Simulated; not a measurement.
Computed with an electronic-structure code, DFT PBE, scalar-relativistic, plane waves, PAW. All cells share a 420 eV cutoff and Γ-centred k meshes spaced at most about 0.3 Å⁻¹ (about 0.25 or finer for metals, 2π included). No spin polarisation.

Each guess is relaxed in cell and atoms at zero pressure, on a coarse mesh first where it starts far from rest and then on a converged one. The steps can't lower the symmetry of the start, but it can rise. Energies are static (0 K, no zero-point motion).

Two unrelaxed guesses for Ca3SiN2:

A.

```
Ca Si N
1.0
    -2.67573    2.67573    4.57507
     2.67573   -2.67573    4.57507
     2.67573    2.67573   -4.57507
Ca Si N
3 1 2
Direct
  0.75000 0.25000 0.50000
  0.25000 0.75000 0.50000
  0.50000 0.50000 0.00000
  0.00000 0.00000 0.00000
  0.50000 0.00000 0.50000
  0.00000 0.50000 0.50000
```

B.

```
Ca Si N
1.0
     3.95755    0.00000    0.00000
     0.00000    3.95755    0.00000
     0.00000    0.00000    8.02840
Ca Si N
3 1 2
Cartesian
  1.9788 0.0000 2.9226
  0.0000 1.9788 2.9226
  1.9788 1.9788 7.2326
  1.9788 1.9788 2.0310
  1.9788 0.0000 0.7656
  0.0000 1.9788 0.7656
```

Question: Do they relax into the same structure? If not, which is lower?

Answer: No. A ends lower, by 0.80 eV/atom. A: I4/mmm at 21.8 Å³/atom → I4/mmm at 18.0 Å³/atom; B: P4mm at 21.0 Å³/atom → P4mm at 21.3 Å³/atom. The shortest distance is 2.34 Å (Ca–N) in the end of A and 2.03 Å (Si–N) in the end of B. End of A. Conventional cell: a = 4.808 Å, c = 9.354 Å. Ca on a site of symmetry -4m2 is surrounded by 2 N at 2.34 Å; around Si lie 4 N at 2.40 Å; N is surrounded by 4 Ca at 2.34–2.40 Å and 2 Si at 2.40 Å; 1 more site not described. End of B. Conventional cell: a = 3.983 Å, c = 8.041 Å. Around Ca on a site of symmetry 2mm lie 1 N at 2.40 Å, 4 Ca at 2.82 Å and 2 Si at 2.83 Å; Si has 4 N at 2.03 Å, 1 Ca at 2.62 Å and 4 Ca at 2.83 Å; around N lie 2 Si at 2.03 Å, 1 Ca at 2.40 Å, 4 N at 2.82 Å and 2 Ca at 2.99 Å; 1 more site not described.

Ends held by symmetry can be saddle points. Neither end is the lowest form computed: that has space group P6/mmm (No. 191) and lies 149 meV/atom below the better end. A magnetic state wasn't ruled out in cells without spin, among them I4/mmm, P4mm. Some structure types and database cells were kept out of the candidates from the start, so a known form may be missing.
